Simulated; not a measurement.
Theory: DFT PBE, scalar-relativistic, plane waves, PAW. All cells share a 420 eV cutoff and Γ-centred k meshes spaced about 0.3 Å⁻¹ or finer (0.25 for metals, 2π included). No spin polarisation.

Structures of BeTe6, relaxed with PBE:

A.

Space group P-42m (No. 111). a = 7.502 Å, b = 7.502 Å, c = 4.521 Å, α = 90.00°, β = 90.00°, γ = 90.00°
```json
{"atom": "Be", "site": "1d", "symmetry": "-42m", "x": "0.5000", "y": "0.5000", "z": "0.0000"}
{"atom": "Te", "site": "4n", "symmetry": "..m", "x": "0.6866", "y": "0.6866", "z": "0.6768"}
{"atom": "Te", "site": "2e", "symmetry": "222.", "x": "0.5000", "y": "0.0000", "z": "0.0000"}
```

B.

Space group P-4m2 (No. 115). a = 4.434 Å, b = 4.434 Å, c = 11.158 Å, α = 90.00°, β = 90.00°, γ = 90.00°
```json
{"atom": "Be", "site": "1a", "symmetry": "-4m2", "x": "0.0000", "y": "0.0000", "z": "0.0000"}
{"atom": "Te", "site": "2g", "symmetry": "2mm.", "x": "0.5000", "y": "0.0000", "z": "0.8905"}
{"atom": "Te", "site": "2e", "symmetry": "2mm.", "x": "0.0000", "y": "0.0000", "z": "0.3703"}
{"atom": "Te", "site": "2f", "symmetry": "2mm.", "x": "0.5000", "y": "0.5000", "z": "0.3639"}
```

With PBE the energies per atom relative to A are: B +84 meV.

Question: What do the differences become with r2SCAN (500 eV) at these PBE geometries?

Answer: The order stays A < B.

| cell | group | coarse PBE screen (meV/atom, to 10) | PBE, fine mesh (meV/atom) | r2SCAN at the PBE cell (meV/atom) | r2SCAN pressure (GPa) | gap PBE (eV) | gap r2SCAN (eV) |
| --- | --- | --- | --- | --- | --- | --- | --- |
| A | P-42m | 0 | 0 | 0 | -0.3 | 0.00 | 0.00 |
| B | P-4m2 | 70 | 84 | 77 | -0.4 | 0.00 | 0.00 |

Energies count from A, gaps are read on the mesh, and pressure is positive in compression.

Even the lowest cell shown lies +0.06 eV/atom against the elements' standard structures at this level. Weakly bound directions are ill-defined at this level, which has no dispersion term (P-4m2), and this can change margins and order among such cells. Spin–orbit coupling, which can matter for Te, is left out. A has imaginary phonons (to 46i cm⁻¹ on its k mesh, which matters in a metal), so it may be a saddle point. Other cells relaxed within their symmetry can be saddle points.

Wall-clock times, where recorded: r2SCAN single point (2 runs, 7 atoms), 90 s to 2 min each on one thread; PBE cell relaxation (2 runs, 7 atoms), 5.1 to 5.9 min each on one thread; PBE phonon run, 10 min on 3 threads. They ran on Arm Neoverse V2. Launch command of the longest: `dft run input.yaml --threads 3 --pin off --max-ram 7680MiB --backend cpu --events-out ev --progress --plain --runs-dir out`. This isn't a like-for-like benchmark. The hosts were shared with other jobs. The program was a development build.
